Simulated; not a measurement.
Method: DFT PBE, scalar-relativistic, plane waves, PAW. All cells share a 420 eV cutoff and Γ-centred k meshes spaced at most about 0.3 Å⁻¹ (2π included). No spin polarisation.

Temperature and zero-point effects are left out.

Question: Order these relaxed structures of ScAl2N3 by energy, lowest first, with the energy over the lowest of them.
A.

```
Sc Al N
1.0
     2.99644    0.00000    0.00000
    -1.49822    2.59499    0.00000
     0.00000    0.00000    7.30746
Sc Al N
1 2 3
Direct
  0.00000 0.00000 0.00000
  0.66667 0.33333 0.33953
  0.33333 0.66667 0.66047
  0.33333 0.66667 0.18399
  0.00000 0.00000 0.50000
  0.66667 0.33333 0.81601
```

B.

```
Sc Al N
1.0
     4.93861   -2.84034    0.00000
     4.93861    2.84034    0.00000
     0.00000    0.00000    5.02100
Sc Al N
2 4 6
Direct
  0.32224 0.67776 0.48090
  0.67776 0.32224 0.98090
  0.00670 0.33570 0.49733
  0.66430 0.99330 0.49733
  0.33570 0.00670 0.99733
  0.99330 0.66430 0.99733
  0.02937 0.33247 0.87596
  0.66753 0.97062 0.87596
  0.30918 0.69081 0.91250
  0.33247 0.02937 0.37596
  0.97062 0.66753 0.37596
  0.69081 0.30918 0.41250
```

C.

```
Sc Al N
1.0
    -1.51537    1.51537    6.28068
     1.51537   -1.51537    6.28068
     1.51537    1.51537   -6.28068
Sc Al N
1 2 3
Direct
  0.00000 0.00000 0.00000
  0.67015 0.67015 0.00000
  0.32985 0.32985 0.00000
  0.82643 0.82643 0.00000
  0.50000 0.50000 0.00000
  0.17357 0.17357 0.00000
```

Answer: B (0 meV/atom), A (88 meV/atom), C (129 meV/atom). Forms: B Cmc2_1; A P-3m1; C I4/mmm. Counting N atoms around Al and Sc (those within 1.25 times the shortest such distance or 1.15 times the sum of covalent radii): B has Sc 4, Al 4; A has Sc 6, Al 6; C has Sc 6, Al 6. All come from invented guesses. Shaken at random and relaxed again, A came back.

Cells without such a test can be saddle points. Some candidate types were left out of the draw beforehand, so a known form may be missing.
